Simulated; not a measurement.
YSb from its elements: all-electron against pseudopotential results

```yaml
crystal:
  lattice:
    - [0.00000, 3.10467, 3.10467]
    - [3.10467, 0.00000, 3.10467]
    - [3.10467, 3.10467, 0.00000]
  atoms:
    - { symbol: Y, position: [0.50000, 0.50000, 0.50000] }
    - { symbol: Sb, position: [0.00000, 0.00000, 0.00000] }
```

The cell comes from a relaxation on PAW files under the same functional, begun from a database entry that needn't be the ground state.

Level of theory: DFT with r²SCAN, scalar-relativistic, in the program; a Γ-centred 12×12×12 k mesh, Fermi–Dirac smearing of 0.05 eV, no spin polarisation. LAPW: all electrons, basis error target 0.5 meV/atom; PAW: frozen-core files, cutoff 500 eV; crystal datasets: all electrons, by PAW datasets that the program makes for each cell.

The elements are taken as Sb A7, Y hcp, each relaxed on PAW files under the same functional and computed by the same method as the compound; zero-point and thermal terms are left out.

Spin–orbit coupling is left out, which matters for the heavy atoms. The PAW files were made under PBE.

Q: Give the formation energy by each method, with the residual pressure at this cell and the LAPW gap.

A: 

```
          method  ΔE(formation) (eV/atom)  P at this cell (GPa)  gap (eV)
            LAPW                   -1.418                 -0.01      0.00
             PAW                   -1.418                 -0.01         –
crystal datasets                   -1.418                  0.00         –
```

Q: Give the LAPW value for one formula unit in kJ/mol.

A: -1.418 eV/atom × 2 atoms × 96.485 kJ/(mol·eV) = -273.6 kJ/mol, at zero temperature and without zero-point motion.

Timing: 3 timed runs behind this (inputs of 2 atoms) took 30 to 66 s of wall time each, on one thread of Arm Neoverse N1. Launch command: `dft run input.yaml --threads 1 --pin off --max-ram 2048MiB --backend cpu --events-out ev --progress --plain --runs-dir out`. The hosts were shared, so the times are rough. The program was a development build.
